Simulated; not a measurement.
All numbers below come from an electronic-structure code, DFT PBE, scalar-relativistic, plane waves, PAW. Several structures of ReP4Au3 from a search were relaxed, and the powder pattern of one of them was computed from 10° to 70° in 2θ (λ = 1.5406 Å).

Cu Kα1 powder pattern (kinematic, no thermal factors).
| 2θ (°) | relative intensity |
| --- | --- |
| 23.40 | 40 |
| 32.19 | 9 |
| 34.34 | 100 |
| 40.18 | 36 |
| 47.85 | 10 |
| 48.61 | 37 |
| 53.53 | 2 |
| 57.40 | 21 |
| 58.85 | 4 |
| 62.83 | 18 |
| 67.35 | 1 |
| 68.62 | 14 |

Task: Which structure gives it?
A.

```cif
data_structure
_symmetry_space_group_name_H-M 'P-43m'
_symmetry_Int_Tables_number 215
_cell_length_a 5.7959
_cell_length_b 5.7959
_cell_length_c 5.7959
_cell_angle_alpha 90.000
_cell_angle_beta 90.000
_cell_angle_gamma 90.000
_cell_volume 194.70
loop_
_atom_site_label
_atom_site_type_symbol
_atom_site_symmetry_multiplicity
_atom_site_Wyckoff_symbol
_atom_site_fract_x
_atom_site_fract_y
_atom_site_fract_z
_atom_site_occupancy
Re1 Re 1 a 0.00000 0.00000 0.00000 1
P1 P 4 e 0.23325 0.23325 0.23325 1
Au1 Au 3 d 0.00000 0.00000 0.50000 1
```

B.

```cif
data_structure
_symmetry_space_group_name_H-M 'P-4m2'
_symmetry_Int_Tables_number 115
_cell_length_a 3.7942
_cell_length_b 3.7942
_cell_length_c 11.6314
_cell_angle_alpha 90.000
_cell_angle_beta 90.000
_cell_angle_gamma 90.000
_cell_volume 167.44
loop_
_atom_site_label
_atom_site_type_symbol
_atom_site_symmetry_multiplicity
_atom_site_Wyckoff_symbol
_atom_site_fract_x
_atom_site_fract_y
_atom_site_fract_z
_atom_site_occupancy
Re1 Re 1 a 0.00000 0.00000 0.00000 1
P1 P 2 g 0.00000 0.50000 0.62863 1
P2 P 2 g 0.00000 0.50000 0.10883 1
Au1 Au 2 f 0.50000 0.50000 0.75573 1
Au2 Au 1 d 0.00000 0.00000 0.50000 1
```

C.

```cif
data_structure
_symmetry_space_group_name_H-M 'P-6m2'
_symmetry_Int_Tables_number 187
_cell_length_a 3.2083
_cell_length_b 3.2083
_cell_length_c 15.1943
_cell_angle_alpha 90.000
_cell_angle_beta 90.000
_cell_angle_gamma 120.000
_cell_volume 135.45
loop_
_atom_site_label
_atom_site_type_symbol
_atom_site_symmetry_multiplicity
_atom_site_Wyckoff_symbol
_atom_site_fract_x
_atom_site_fract_y
_atom_site_fract_z
_atom_site_occupancy
Re1 Re 1 a 0.00000 0.00000 0.00000 1
P1 P 2 h 0.33333 0.66667 0.10326 1
P2 P 2 h 0.33333 0.66667 0.62541 1
Au1 Au 1 b 0.00000 0.00000 0.50000 1
Au2 Au 2 i 0.66667 0.33333 0.25723 1
```

Result: C. Its strongest line, at 2θ = 34.34°, has d = λ/(2 sin θ) = 2.609 Å and is the (1 0 2) reflection of the conventional P-6m2 cell with a = 3.208 Å, c = 15.194 Å. The others have their strongest lines at 15.3° (P-43m); 28.1° (P-4m2). In energy it lies 118 meV/atom above the lowest of those shown.

These are computed cells and needn't be stable.

Cost: 3 of the runs behind this (PBE cell relaxation; inputs of 8 atoms) took 23 to 74 s of wall time each, on one thread of AMD EPYC 9R45 (Zen 5). Launch command: `dft run input.yaml --threads 1 --pin off --max-ram 2560MiB --backend cpu --events-out ev --progress --plain --runs-dir out`. The hosts were shared, and the program was a development build.
